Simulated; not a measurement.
The guess for NaCaInC₆N₆ was made by a generator: cyanide-bridged rock-salt net of two metals, 1 guest cations a cell (F-43m, No. 216). The dimensions are guesses.

```
Na Ca In C N
1.0
     0.00000    5.37350    5.37350
     5.37350    0.00000    5.37350
     5.37350    5.37350    0.00000
Na Ca In C N
1 1 1 6 6
Direct
  0.75000 0.75000 0.75000
  0.00000 0.00000 0.00000
  0.50000 0.50000 0.50000
  0.80404 0.19596 0.19596
  0.19596 0.19596 0.80404
  0.80404 0.19596 0.80404
  0.19596 0.80404 0.80404
  0.80404 0.80404 0.19596
  0.19596 0.80404 0.19596
  0.69517 0.30483 0.30483
  0.30483 0.30483 0.69517
  0.69517 0.30483 0.69517
  0.30483 0.69517 0.69517
  0.69517 0.69517 0.30483
  0.30483 0.69517 0.30483
```

The calculation used DFT PBE, scalar-relativistic, plane waves, PAW. Cutoff 420 eV, Gaussian smearing, Γ-centred meshes. Cell and atoms relax first on a coarse mesh and then on a converged one. In between, the cell is made exact in the group found at 0.06 Å. The steps can't lower the symmetry of their start. No spin polarisation.

A guess keeps its type if space group and coordination stay and the shape of the cell changes little (axis ratios within about 15 %, angles within 6°); the volume may change.

Question: Does it keep its structure type, or change into something else?

Answer: It keeps its type. The symmetry stays F-43m (No. 216). The volume per atom grows by 36.9 %, from 20.7 to 28.3 Å³. The shortest distance stays 1.17 Å (C–N). Counting neighbours within 15 % of an atom's shortest distance, the start has C 1, Ca 6, In 6, N 1, Na 24 and the end C 1, Ca 6, In 6, N 1, Na 24.

Energies over the elements count from the elements' standard structures at the same level (N₂ as a molecule), with no fitted energy shifts.

Question: At what energy does it end?

Answer: +0.185 eV/atom. It can't be a ground state, since the elements alone are lower.

The last run used a 4×4×4 mesh for its 15-atom cell and Gaussian smearing of 0.02 eV. The reference form of C is held partly by dispersion forces, which this level lacks. Symmetry constrained the relaxation, so the result can be a saddle point.

Wall times with 15 atoms in the input, where recorded: PBE single point, 3.5 s; PBE cell relaxation (2 runs), 23 to 45 s each. They ran on one thread of AMD EPYC 9R45 (Zen 5). Launch command: `dft run input.yaml --threads 1 --pin off --max-ram 2560MiB --backend cpu --events-out ev --progress --plain --runs-dir out`. This isn't a like-for-like benchmark. The hosts were shared with other jobs. The program was a development build.
